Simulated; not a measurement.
Trial structure of LiAgI, not yet relaxed:

```cif
data_structure
_symmetry_space_group_name_H-M 'Pnma'
_symmetry_Int_Tables_number 62
_cell_length_a 7.8011
_cell_length_b 4.7655
_cell_length_c 8.0103
_cell_angle_alpha 90.000
_cell_angle_beta 90.000
_cell_angle_gamma 90.000
_cell_volume 297.80
loop_
_atom_site_label
_atom_site_type_symbol
_atom_site_symmetry_multiplicity
_atom_site_Wyckoff_symbol
_atom_site_fract_x
_atom_site_fract_y
_atom_site_fract_z
_atom_site_occupancy
Li1 Li 4 c 0.00000 0.75000 0.83330 1
Ag1 Ag 4 c 0.82107 0.75000 0.40954 1
I1 I 4 c 0.82107 0.25000 0.59046 1
```

These are results of DFT PBE, scalar-relativistic, plane waves, PAW, not measurements. Settings: cutoff 420 eV, Γ-centred mesh 2×4×2 on the computed 12-atom cell, Gaussian smearing of 0.10 eV; no spin polarisation.

The zero of energy is the elements' standard structures at the same level; no fitted shifts are applied.

Question: How far from equilibrium is it?

Answer: The pressure is 5.9 GPa (the mean over three directions, positive in compression), the largest force is 0.78 eV/Å, and the energy is +0.07 eV/atom against the elements. The shortest distance is 2.79 Å.

Question: How much does it gain on relaxing, and where does it end?

Answer: Relaxing gains about 0.56 eV/atom (the start's value is from the coarse mesh, so the gain is rough) in 45 ionic steps and ends at −0.49 eV/atom on the finer mesh. The symmetry stays Pnma (No. 62). The volume per atom grows by 11.5 %, from 24.8 to 27.7 Å³. The shortest distance goes from 2.79 Å (Ag–I) to 2.76 Å (Ag–Ag). Conventional cell: a = 10.992 Å, b = 4.140 Å, c = 7.297 Å. Li is surrounded by 3 I at 2.79–2.80 Å, 3 Ag at 2.89 Å and 2 Li at 3.41 Å; Ag has 2 Ag at 2.76 Å, 3 Li at 2.89 Å, 1 I at 2.98 Å and 2 I at 3.57 Å; I is surrounded by 3 Li at 2.79–2.80 Å and 1 Ag at 2.98 Å.

The last run used a 4×10×6 mesh (in the run's order of axes) for its 12-atom cell and Gaussian smearing of 0.10 eV. These runs have no spin–orbit coupling, which can matter for I. The reference form of I is held partly by dispersion forces, which this level lacks. The relaxation can't lower the symmetry of the start. A structure relaxed within its symmetry needn't be a true minimum.

Wall-clock times with 12 atoms in the input, where recorded: PBE single point, 32 s; PBE cell relaxation (3 runs), 73 s to 20 min each. They ran on one thread of Intel Xeon Platinum 8259CL (Skylake/Cascade Lake). Launch command: `dft run input.yaml --threads 1 --pin off --max-ram 2560MiB --backend cpu --events-out ev --progress --plain --runs-dir out`. The times give a sense of scale, and aren't a controlled comparison. The hosts were shared, so the times are rough. The program was a development build.
